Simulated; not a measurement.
**Calculated with an electronic-structure code: SnF3, settings compared**

Launch command:

```bash
dft run input.yaml --threads 1 --pin off --max-ram 2560MiB --backend cpu --events-out ev --progress --plain --runs-dir out
```

Input:

```yaml
crystal:
  lattice:
    - [0.013398, 4.012291, -0.002479]
    - [4.001577, 0.013398, -0.008288]
    - [2.015602, 2.015271, -3.944011]
  atoms:
    - { symbol: Sn, position: [0.025481, 0.96757, 0.970136] }
    - { symbol: F, position: [0.203212, 0.230698, 0.529522] }
    - { symbol: F, position: [0.829681, 0.753853, 0.479987] }
    - { symbol: F, position: [0.00418, 0.474375, 0.028908] }
kpoints:
  mp_grid: { grid: [5, 5, 5], shift: [0.0, 0.0, 0.0] }
magnetization:
  spin_polarized: false
scf:
  occupations: { method: fermi_dirac, width: 0.0647 }
hamiltonian:
  pseudopotentials: { kind: paw }
  xc: pbe
basis:
  ecutwfc: 420
output:
  forces: true
  stress: true
  eigenvalues: true
```

Origin of the cell: a cell with a point defect, so it need not be a known compound.

Output of this run (shortened):

```
SCF iter   1: F=—  HF=-8447.174795 eV  Δρ=7.76e-3  dr2=3.62e-2
SCF iter   2: F=—  HF=-8447.169839 eV  Δρ=3.57e-3  dr2=6.00e-3
SCF iter   3: F=—  HF=-8447.170929 eV  Δρ=2.61e-3  dr2=3.48e-3
SCF iter   4: F=—  HF=-8447.170156 eV  Δρ=5.43e-4  dr2=1.79e-4
SCF iter   5: F=—  HF=-8447.170164 eV  Δρ=2.32e-4  dr2=2.89e-5
SCF iter   6: F=—  HF=-8447.170144 eV  Δρ=5.60e-5  dr2=1.64e-6
SCF iter   7: F=—  HF=-8447.170145 eV  Δρ=1.99e-5  dr2=2.50e-7
SCF iter   8: F=-8447.170145 eV  HF=-8447.170145 eV  Δρ=6.70e-6  dr2=2.71e-8
SCF 1 converged in 8 iterations: F = -8447.170145 eV  dr2 = 2.71e-8
SCF converged after 8 iterations
Free energy (F): -8447.170145 eV
Harris-Foulkes:  -8447.170145 eV  (|F-HF|=1.04e-8)
Internal energy: -8447.148794 eV  (E = F + TS)
E sigma→0 (E₀):  -8447.159470 eV
Entropy (-TS):   -0.021351 eV (-5.338 meV/atom)
Fermi energy:    5.659908 eV
--- Per-component energies (eV) ---
  E_band       = -274.843560
  E_kinetic    = 810.399710
  E_local      = -3115.712182  (includes V_loc(G=0)·N_el)
  E_nonlocal   = 190.935601
  E_hartree    = 1401.569075
  E_xc         = -619.657010
  E_vxc        = -400.199012  (∫ρ·V_xc dr)
  E_paw        = -4744.723007  (= ΣΔE_a)
  E_vpaw       = -563.412915  (= ΣTr[D̂ρ^β])
  E_aug_tail   = 0.006195  (compensation charges beyond the density's cutoff)
  E_ewald      = -2369.967176
  E_smearing   = -0.021351  (= −TS)
  Σ components = -8447.170145   (vs F -8447.170145, Δ=0.00e0)
--- Forces (eV/Å), atoms counted from 1 ---
  atom   1  Sn     2.333129     0.537384    -6.226940
  atom   2  F      0.593767    -0.064476     6.668219
  atom   3  F      0.066212    -0.478012    -0.350433
  atom   4  F     -2.992972     0.005535    -0.090812
  max |Σ_I F_I| component: 4.31e-4 eV/Å
--- Stress (GPa, compression-positive) ---
       26.456457      -0.570471       4.730032
       -0.570474       2.607775      -3.865793
        4.730031      -3.865798      31.314351
  P = ⅓ Tr σ = 20.1262 GPa (201.262 kbar)
```

The same input was run again with these changes:

1. `kpoints.mp_grid.grid` [5, 5, 5] → [4, 4, 4]
2. `hamiltonian.dispersion` default → d4
3. `scf.algorithm` default → direct_min; `basis.xc_grid` default → 3
4. `accuracy` default → medium

```
 run        end  SCF iterations  P (GPa)  max force component (eV/Å)  moment (μB)  ΔE(σ→0) (meV/atom)
base  converged               8    20.13                       6.668            –                   0
   1  converged               7    20.06                       6.658            –               -5.14
   2  converged               8    18.62                       6.673            –                   –
   3  converged               7    20.13                       6.668            –               -0.01
   4  converged               8    20.13                       6.668            –                0.00
```

Energies are compared only where functional, datasets, charge and starting cell are the same.

Not properties of the system: run 1 (too coarse or loose: `kpoints.mp_grid.grid` = [4, 4, 4]).

Caveats of the base run: no moments, though an odd count or open d shells may carry them; the given cell is far from equilibrium, with atoms too close or a volume far off; the k mesh is coarse if the cell is a metal.

The base run ran for 16 s on 1 thread of Arm Neoverse N1 (shared host), peak memory 0.38 GiB, from the program's own first density.
